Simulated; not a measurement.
Density of states of a Co2AgRh cell (elements on a fcc lattice, relaxed), per eV and atom, broadened by Gaussian smearing of width 0.1 eV and averaged over bins of 0.3 eV, from 8 eV under the Fermi level at most up to where the solved bands end.

Theory: DFT PBE, scalar-relativistic, plane waves, PAW.

Cutoff 420 eV; k points 5×5×5 on the computed 16-atom cell (Γ-centred); Gaussian smearing, width 0.10 eV; collinear spin from starting moments 2.11 2.13 2.11 2.11 2.1 2.13 1.98 2.1 0.85 0.9 0.87 0.92 0 0 0 0 μB.

```xyz
16
Lattice="-3.8248 3.7308 -3.8023 3.8615 3.7639 3.7988 3.8232 -3.7273 -3.7972" Properties=species:S:1:pos:R:3 pbc="T T T"
Co    5.6927    1.7851    0.1104
Co    1.9981    1.9637   -3.7788
Co    1.8841    5.5459   -0.1252
Co    1.8869    3.8078   -1.8810
Co    3.7666    3.6641   -3.8845
Co    2.0109    1.9736   -0.0288
Co    3.9247    1.9205    1.9156
Co    0.1675    3.8629   -0.0471
Rh    3.8244    3.7426    0.0449
Rh    1.8786   -0.0314   -1.8626
Rh    3.8927    0.0564    0.0278
Rh    1.9802    3.6775    1.9143
Ag    3.8115   -1.8687   -1.9980
Ag    3.8525    1.9111   -1.9483
Ag    0.0261    1.8919   -1.8132
Ag   -1.8656    3.7829   -1.8771
```

```
E − E_F (eV) total Co 3d Ag 4d Rh 4d Co 4s
       -7.90  0.043  0.000  0.000  0.000  0.020
       -7.60  0.079  0.000  0.001  0.000  0.037
       -7.30  0.072  0.000  0.001  0.001  0.034
       -7.00  0.111  0.001  0.005  0.002  0.055
       -6.70  0.159  0.002  0.014  0.004  0.071
       -6.40  0.245  0.009  0.074  0.016  0.075
       -6.10  0.945  0.049  0.566  0.085  0.127
       -5.80  1.531  0.094  1.072  0.128  0.128
       -5.50  1.712  0.130  1.207  0.165  0.098
       -5.20  1.793  0.161  1.294  0.177  0.062
       -4.90  1.327  0.145  0.876  0.155  0.058
       -4.60  1.016  0.162  0.570  0.158  0.051
       -4.30  1.111  0.240  0.554  0.193  0.049
       -4.00  1.144  0.357  0.353  0.269  0.064
       -3.70  1.092  0.412  0.214  0.318  0.062
       -3.40  1.350  0.564  0.216  0.414  0.063
       -3.10  1.451  0.719  0.173  0.420  0.053
       -2.80  1.989  1.117  0.176  0.550  0.047
       -2.50  1.843  1.091  0.134  0.484  0.043
       -2.20  1.667  1.023  0.113  0.412  0.036
       -1.90  1.872  1.199  0.117  0.437  0.035
       -1.60  1.886  1.216  0.103  0.440  0.038
       -1.30  1.770  1.116  0.083  0.447  0.036
       -1.00  1.694  0.999  0.069  0.514  0.031
       -0.70  1.516  0.807  0.061  0.544  0.030
       -0.40  1.313  0.741  0.042  0.421  0.033
       -0.10  1.141  0.737  0.034  0.264  0.035
        0.20  1.268  0.837  0.041  0.260  0.044
        0.50  1.335  0.947  0.039  0.234  0.038
        0.80  1.135  0.764  0.020  0.237  0.043
        1.10  0.563  0.269  0.012  0.122  0.055
        1.40  0.302  0.111  0.008  0.050  0.048
```

The columns after the total are the largest Löwdin projections on the valence shells of the potentials, so they needn't add up, and the weight of a shell that a potential lacks goes to other orbitals. The cell has no gap on the mesh.

Cost: 2 runs of about 67 core-minutes in all (earlier runs that led there not counted), on Arm Neoverse V2 (shared hosts).